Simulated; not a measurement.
## Structures of SiBi₂: which is lowest?

Plane-wave DFT with scalar-relativistic PAW potentials, cutoff 420 eV, Γ-centred meshes chosen by cell and gap, Gaussian smearing with energies taken to zero width. Every cell was relaxed (cell and atoms) in a run of its own, within the symmetry of its start. Functional: PBE.

Relaxed structures (starts from databases or built by putting these elements on another compound's sites):
A. P4/mmm, 3 atoms in the computed cell, a = 4.780 Å, c = 3.895 Å; sites (symmetry × multiplicity) Si 4/mmm × 1, Bi mmm. × 2; start: built
B. P6/mmm, 3 atoms in the computed cell, a = 5.538 Å, c = 3.183 Å; sites (symmetry × multiplicity) Si 6/mmm × 1, Bi -6m2 × 2; start: built

**Question.** Rank them by energy. Could pressure change the order?

**Answer.**
```tsv
structure	group	E − E(lowest) (meV/atom)	V (Å³/atom)	gap on mesh (eV)
A	P4/mmm	0.0	29.66	0.00
B	P6/mmm	172	28.18	0.00
```

A is lowest, 172 meV/atom under B. B is denser by 1.48 Å³/atom, so pressure favours it: ΔE/ΔV, with ΔE in eV and 1 eV/Å³ = 160.2 GPa, gives about 19 GPa for equal enthalpy if both cells were rigid; at such pressures compression changes ΔV much, so this is a scale only. Other structures may lie lower than all of these, and vibrations aren't counted.

Spin-orbit coupling is left out, which matters for the bands of heavy elements. For Tl, Pb and Bi spin-orbit coupling shifts energies too.

Of two timed runs behind this (PBE cell relaxation; inputs of 3 atoms), the shorter took 98 s of wall time and the longer 2 min, on one thread of AMD EPYC 7R43 (Zen 3). Launch command: `dft run input.yaml --threads 1 --pin off --max-ram 2560MiB --backend cpu --events-out ev --progress --plain --runs-dir out`. The hosts were shared, and the program was a development build.
